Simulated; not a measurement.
Level of theory: DFT PBE, scalar-relativistic, plane waves, PAW. All cells share a 420 eV cutoff and Γ-centred k meshes spaced about 0.3 Å⁻¹ or finer (0.25 for metals, 2π included). No spin polarisation.

Temperature and zero-point effects are left out.

Compare these two cells of Zn₂CdSe₃, each relaxed at this level.

A. Space group Cmc2_1 (No. 36), orthorhombic, a = 12.469 Å, b = 7.204 Å, c = 6.800 Å. Around Zn lie 4 Se at 2.48–2.49 Å; around Cd lie 4 Se at 2.68 Å; around Se on a site of symmetry 1 lie 3 Zn at 2.48–2.49 Å and 1 Cd at 2.68 Å; Se on a site of symmetry m has 2 Zn at 2.48 Å and 2 Cd at 2.68 Å.

B. Space group Cc (No. 9), monoclinic, a = 7.199 Å, b = 12.506 Å, c = 7.182 Å, β = 109.2°. Zn on its first site has 4 Se at 2.48–2.50 Å; Zn on its second site has 4 Se at 2.48–2.51 Å; Cd is surrounded by 4 Se at 2.66–2.67 Å; around Se on its first site lie 2 Zn at 2.48 Å and 2 Cd at 2.66–2.67 Å; around Se on its second site lie 3 Zn at 2.49–2.50 Å and 1 Cd at 2.67 Å; 1 more site not described.

Question: Which is lower in energy, and by how much?

Answer: They are level within the accuracy (under 1 meV/atom apart). A has Zn and Cd ordered on wurtzite sites, space group Cmc2_1 (No. 36), 25.4 Å³/atom and a gap of 0.92 eV on its mesh; B has Zn and Cd ordered on zinc blende sites, space group Cc (No. 9), 25.4 Å³/atom and a gap of 0.87 eV. Both come from trial cells of a structure search.

Kohn–Sham gaps at this level usually fall short of measured ones. With atoms moved at random, A and B came back.

Of two of the runs behind this (PBE cell relaxation; inputs of 12 atoms), the shorter took 14 min of wall time and the longer 19 min, on one thread of Intel Xeon at 2.5 GHz (Skylake/Cascade Lake). Launch command: `dft run input.yaml --threads 1 --pin off --max-ram 2560MiB --backend cpu --events-out ev --progress --plain --runs-dir out`. The hosts were shared, and the program was a development build.
